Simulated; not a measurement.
# K3Sb: the cost of one run

Computed with an electronic-structure code (DFT PBE, scalar-relativistic, plane waves, PAW, unless a step's input says otherwise).

1 further run of the same task is left out (set aside as unsound or not needed).

## (1) The structure to begin with

The structure is cubic, space group Fm-3m (No. 225). Conventional cell: a = 6.559 Å, b = 6.559 Å, c = 6.559 Å, α = 90.00°, β = 90.00°, γ = 90.00°. Around Li (site symmetry m-3m) lie 8 Li at 2.84 Å. Around Li (site symmetry -43m) lie 4 Li at 2.84 Å and 4 Sb at 2.84 Å. Around Sb (site symmetry m-3m) lie 8 Li at 2.84 Å.

As a file:

```xyz
4
Lattice="0.0000 3.2795 3.2795 3.2795 0.0000 3.2795 3.2795 3.2795 0.0000" Properties=species:S:1:pos:R:3 pbc="T T T"
Li    3.2795    3.2795    3.2795
Li    1.6398    1.6398    1.6398
Li    4.9192    4.9192    4.9192
Sb    0.0000    0.0000    0.0000
```

The structure comes from the Crystallography Open Database.

## (2) Substitution of an element, cell strained: Li → K, first probe

Against the listed cell: K takes all sites of Li, and lengths are scaled by 1.258 as a first guess of the size; strain xx, yy, zz, yz, xz, xy = +4.7, +4.7, +4.7, +0.0, +0.0, +0.0 %.

input.yaml

```yaml
crystal:
  lattice:
    - [0.0, 4.3208557503, 4.3208557503]
    - [4.3208557503, 0.0, 4.3208557503]
    - [4.3208557503, 4.3208557503, 0.0]
  atoms:
    - { symbol: K, position: [0.5, 0.5, 0.5] }
    - { symbol: K, position: [0.25, 0.25, 0.25] }
    - { symbol: K, position: [0.75, 0.75, 0.75] }
    - { symbol: Sb, position: [0.0, 0.0, 0.0] }
basis:
  ecutwfc: 420
kpoints:
  mp_grid: { grid: [4, 4, 4] }
hamiltonian:
  xc: pbe
scf:
  occupations: { method: gaussian, width: 0.1 }
output:
  forces: true
  stress: true
  eigenvalues: true
```

Run with:

```bash
> dft run input.yaml --threads 1 --pin off --max-ram 1331MiB --backend cpu --events-out ev --progress --plain --runs-dir out
```

**Question.** How long does this run take on 1 thread of an Arm CPU, shared host, and how much memory does it need?

About 2.5 s, with a peak of 0.38 GiB.
